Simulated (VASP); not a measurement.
Here is a VASP 6.6.1 calculation.

File INCAR:

```
PREC     = Accurate       # precision mode
ENCUT    = 520            # plane-wave cutoff, eV
EDIFF    = 1E-6           # SCF threshold, eV
ISMEAR   = 0              # smearing method
SIGMA    = 0.03           # smearing width, eV
LREAL    = False          # projectors in reciprocal space
LASPH    = True           # aspherical terms in the spheres
NELM     = 100            # most SCF steps
ALGO     = Normal         # electronic algorithm
ISIF     = 2              # what is computed and relaxed
LWAVE    = False          # write WAVECAR
LCHARG   = True           # write CHGCAR
LDIPOL   = True         
IDIPOL   = 3            
DIPOL    = 0.5 0.5 0.500
GGA      = PS             # functional
LVHAR    = True         
LVACPOTAV= True         
KPAR     = 4
```

Contents of KPOINTS:

```
regular mesh
0
Gamma
  8 6 1
```

The input POSCAR:

```
CaO                                     
1.0
    3.3763500100      0.0000000000      0.0000000000
    0.0000000000      4.7748800000      0.0000000000
    0.0000000000      0.0000000000     25.8172286400
  Ca              O             
     8     8
Direct
     0.0000000000000000    0.0000000000000000    0.2748053548429918
     0.5000000000000000    0.5000000000000000    0.3337635930059419
     0.0000000000000000    0.0000000000000000    0.4025557594704590
     0.5000000000000000    0.5000000000000000    0.4667615303396374
     0.0000000000000000    0.0000000000000000    0.5332384696603625
     0.5000000000000000    0.5000000000000000    0.5974442405295411
     0.0000000000000000    0.0000000000000000    0.6662364069940582
     0.5000000000000000    0.5000000000000000    0.7251946451570084
     0.0000000000000000    0.5000000000000000    0.2762262902397781
     0.5000000000000000    0.0000000000000000    0.3327573554027813
     0.0000000000000000    0.5000000000000000    0.4034643580335163
     0.5000000000000000    0.0000000000000000    0.4660078912208370
     0.0000000000000000    0.5000000000000000    0.5339921087791630
     0.5000000000000000    0.0000000000000000    0.5965356419664837
     0.0000000000000000    0.5000000000000000    0.6672426445972184
     0.5000000000000000    0.0000000000000000    0.7237737097602224
```

Potentials or basis: VASP PAW PBE potentials, release 64 (Ca_sv, O).

Command:

```bash
$ cat potpaw_PBE.64/Ca_sv/POTCAR potpaw_PBE.64/O/POTCAR > POTCAR
$ mpirun -np 4 vasp_std > vasp.out
```

Problem. Predict the ionisation potential of the upper face.

Solution. 3.67 eV.

Problem. What does it give for the band gap on the k mesh?

Solution. 2.36 eV, direct.

Forces on the atoms (eV/Å):
```
Ca   0.000  0.000  0.001
Ca   0.000  0.000 -0.002
Ca   0.000  0.000  0.003
Ca   0.000  0.000  0.008
Ca   0.000  0.000 -0.008
Ca   0.000  0.000 -0.003
Ca   0.000  0.000  0.002
Ca   0.000  0.000 -0.001
O    0.000  0.000  0.004
O    0.000  0.000  0.005
O    0.000  0.000  0.003
O    0.000  0.000 -0.001
O    0.000  0.000  0.001
O    0.000  0.000 -0.003
O    0.000  0.000 -0.005
O    0.000  0.000 -0.004
```

Caveat: the PAW data sets were made with another functional, which shifts forces and pressure a little.

Time and hardware: the VASP run behind this took 3.3 min (wall time) on 4 MPI ranks of Intel Xeon 6975P-C (Granite Rapids). The host was shared with other jobs.
